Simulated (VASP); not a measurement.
# A VASP 6.6.1 single-point calculation on InP

INCAR

```
NELM = 120
LASPH = .TRUE.
ENCUT = 520
PREC = Low
LWAVE = .FALSE.
ISMEAR = -1
ISIF = 2
LREAL = .FALSE.
EDIFF = 1E-7
LCHARG = .FALSE.
IBRION = -1
NBANDS = 16
NSW = 0
SIGMA = 0.02
GGA = AM
```

KPOINTS

```
KPOINTS created by Atomic Simulation Environment
0
Gamma
8 8 8
0 0 0
```

POSCAR

```
In P
 1.0000000000000000
     0.0480302272000000    2.9563295347000000    2.9563295347000000
     2.9563295347000000    0.0480302272000000    2.9563295347000000
     2.9563295347000000    2.9563295347000000    0.0480302272000000
 In  P
   1   1
Cartesian
  0.0082457069808597  0.0082457069808597  0.0082457069808597
  1.4819266171691405  1.4819266171691405  1.4819266171691405
```

The recommended PBE PAW datasets give the neutral cell 18 valence electrons.

Command

```
mpirun -np 1 vasp_std
```

Task: How does this run end, and what does it give?

Result: It converged. Results: gap between bands v and c on the k mesh 0.62 eV; least direct gap on the k mesh 0.62 eV; pressure 0.8 GPa. Band v is the last that the valence electrons fill when counted band by band, and c is the next.

OSZICAR

```
N       E                     dE             d eps       ncg     rms          rms(c)
DAV:   1     0.114626535169E+03    0.11463E+03   -0.84333E+03  2080   0.127E+03
DAV:   2    -0.122821810668E+01   -0.11585E+03   -0.11036E+03  2304   0.304E+02
DAV:   3    -0.883901221228E+01   -0.76108E+01   -0.75754E+01  2808   0.760E+01
DAV:   4    -0.903518538018E+01   -0.19617E+00   -0.19612E+00  2536   0.130E+01
DAV:   5    -0.904520836237E+01   -0.10023E-01   -0.10023E-01  3120   0.260E+00    0.554E+00
DAV:   6    -0.868575638384E+01    0.35945E+00   -0.55842E-01  3344   0.130E+01    0.327E+00
DAV:   7    -0.865462211045E+01    0.31134E-01   -0.14735E-01  2904   0.331E+00    0.113E+00
DAV:   8    -0.865470015412E+01   -0.78044E-04   -0.16142E-02  2528   0.144E+00    0.338E-01
DAV:   9    -0.865553968403E+01   -0.83953E-03   -0.15364E-03  2624   0.367E-01    0.157E-01
DAV:  10    -0.865576571579E+01   -0.22603E-03   -0.28151E-04  2720   0.198E-01    0.943E-02
DAV:  11    -0.865587737871E+01   -0.11166E-03   -0.22423E-04  2504   0.127E-01    0.451E-02
DAV:  12    -0.865587529509E+01    0.20836E-05   -0.90757E-06  2368   0.218E-02    0.117E-02
DAV:  13    -0.865587623071E+01   -0.93562E-06   -0.25359E-06  2672   0.782E-03    0.637E-03
DAV:  14    -0.865587647648E+01   -0.24577E-06   -0.40202E-07  2704   0.521E-03    0.175E-03
DAV:  15    -0.865587652750E+01   -0.51016E-07   -0.45810E-08  2128   0.176E-03
   1 F= -.86558765E+01 E0= -.86558765E+01  d E =-.623120E-09
```

Standard output (part)

```
POSCAR found type information on POSCAR InP
 POSCAR found :  2 types and       2 ions
 LDA part: xc-table for (Slater+PW92), standard interpolation
 POSCAR, INCAR and KPOINTS ok, starting setup
 WAVECAR not read
 entering main loop
```

On sound settings PBE gives a gap of 0.63 eV on its mesh and a pressure of 3.1 GPa for the intended cell.

Time and hardware: the VASP run behind this (2 atoms in its input) took 23 s on one MPI rank of Intel Xeon Platinum 8488C. The host was shared with other jobs, which can slow a run.
